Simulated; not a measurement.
Method: DFT PBE, scalar-relativistic, plane waves, PAW. All cells share a 420 eV cutoff and Γ-centred k meshes spaced at most about 0.3 Å⁻¹ (2π included). No spin polarisation.

Temperature and zero-point effects are left out.

Two relaxed structures of Sc₂Ga₃N₅:

A.

```
Sc Ga N
1.0
     1.55166    0.89585   12.52694
    -1.55166    0.89585   12.52694
     0.00000   -1.79171   12.52694
Sc Ga N
2 3 5
Direct
  0.20183 0.20183 0.20183
  0.79817 0.79817 0.79817
  0.00000 0.00000 0.00000
  0.60142 0.60142 0.60142
  0.39858 0.39858 0.39858
  0.30072 0.30072 0.30072
  0.90291 0.90291 0.90291
  0.50000 0.50000 0.50000
  0.09709 0.09709 0.09709
  0.69928 0.69928 0.69928
```

B.

```
Sc Ga N
1.0
    -1.56179    1.56179   10.82779
     1.56179   -1.56179   10.82779
     1.56179    1.56179  -10.82779
Sc Ga N
2 3 5
Direct
  0.60194 0.60194 0.00000
  0.39806 0.39806 0.00000
  0.20217 0.20217 0.00000
  0.79783 0.79783 0.00000
  0.00000 0.00000 0.00000
  0.70404 0.70404 0.00000
  0.29596 0.29596 0.00000
  0.89878 0.89878 0.00000
  0.50000 0.50000 0.00000
  0.10122 0.10122 0.00000
```

Task: Which arrangement of the elements on these sites is preferred, and by what margin?

Result: A is lower, by 28 meV/atom. The two share one framework of sites and differ in which element sits where. A has Sc and Ga ordered on rock salt sites, space group R-3m (No. 166), 10.4 Å³/atom and a gap of 0.82 eV on its mesh; B has Sc and Ga ordered on rock salt sites, space group I4/mmm (No. 139), 10.6 Å³/atom and a gap of 0.59 eV. Counting N atoms around Ga and Sc (those within 1.25 times the shortest such distance or 1.15 times the sum of covalent radii, 1.27 where that leaves under three), A and B both have Sc 6, Ga 6. In A, Sc is surrounded by 6 N at 2.21–2.23 Å, 3 Ga at 3.07 Å and 9 Sc at 3.10–3.19 Å; around Ga on a site of symmetry -3m lie 6 N at 2.17 Å; N on a site of symmetry 3m has 6 Ga at 2.17 Å; 3 more sites not described. In B, around Sc lie 6 N at 2.21 Å, 8 Ga at 3.10–3.12 Å and 4 Sc at 3.12 Å; Ga on a site of symmetry 4mm is surrounded by 1 N at 2.03 Å, 5 N at 2.19–2.21 Å, 8 Ga at 3.03–3.12 Å and 4 Sc at 3.10 Å; around N on a site of symmetry 4mm lie 1 Ga at 2.03 Å, 4 Ga at 2.21 Å and 1 Sc at 2.21 Å; 3 more sites not described. Both come from invented guesses.

Kohn–Sham gaps at this level usually fall short of measured ones. Cells relaxed within their symmetry can be saddle points.
